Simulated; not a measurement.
All numbers below come from an electronic-structure code, DFT PBE, scalar-relativistic, plane waves, PAW. All cells share a 420 eV cutoff and Γ-centred k meshes spaced at most about 0.3 Å⁻¹ (2π included). No spin polarisation in the final relaxations.

Temperature and zero-point effects are left out.

Two forms of Sn2GeSe3 were relaxed alike.

A.

```xyz
6
Lattice="-2.1015 2.1015 8.9238 2.1015 -2.1015 8.9238 2.1015 2.1015 -8.9238" Properties=species:S:1:pos:R:3 pbc="T T T"
Sn    0.0000    0.0000   11.8489
Sn    0.0000    0.0000    5.9986
Ge    0.0000    0.0000    0.0000
Se    0.0000    0.0000   15.0201
Se    0.0000    0.0000    8.9238
Se    0.0000    0.0000    2.8274
```

B.

```xyz
12
Lattice="2.1009 -6.0029 0.0000 2.1009 6.0029 0.0000 0.0000 0.0000 12.6963" Properties=species:S:1:pos:R:3 pbc="T T T"
Sn    2.1009    1.5167    5.3636
Sn    2.1009    1.5167    0.9846
Sn    2.1009   -1.5167    7.3328
Sn    2.1009   -1.5167   11.7118
Ge    2.1009    1.8564    9.5223
Ge    2.1009   -1.8564    3.1741
Se    2.1009    4.2520    5.1735
Se    2.1009    4.3775    9.5223
Se    2.1009    4.2520    1.1746
Se    2.1009   -4.2520    7.5228
Se    2.1009   -4.2520   11.5217
Se    2.1009   -4.3775    3.1741
```

Question: Which form is favoured at zero pressure, and by what margin per atom?

Answer: B is lower, by 5 meV/atom. A has Sn and Ge ordered on rock salt sites, space group I4/mmm (No. 139), 26.3 Å³/atom and a gap of 0.17 eV on its mesh; B has space group Cmcm (No. 63), 26.7 Å³/atom and a gap of 0.17 eV. Counting Ge or Se atoms around Sn (for each partner element, those within 1.25 times its shortest distance or 1.15 times the sum of covalent radii, where it is the nearest in units of that sum or under 1.3), A has Sn 6 and B has Sn 5. Both come from invented guesses.

Weakly bound directions are ill-defined at this level, which has no dispersion term (Cmcm), and this can change margins and order among such cells. Kohn–Sham gaps at this level usually fall short of measured ones. Cells relaxed within their symmetry can be saddle points.

Timing: of two of the runs behind this (PBE cell relaxation; inputs of 6 to 12 atoms), the shorter needed 16 min of wall time and the longer 23 min, on one thread of Intel Xeon at 2.5 GHz (Skylake/Cascade Lake). Launch command: `dft run input.yaml --threads 1 --pin off --max-ram 2560MiB --backend cpu --events-out ev --progress --plain --runs-dir out`. The hosts were shared, so the times are rough. The program was a development build.
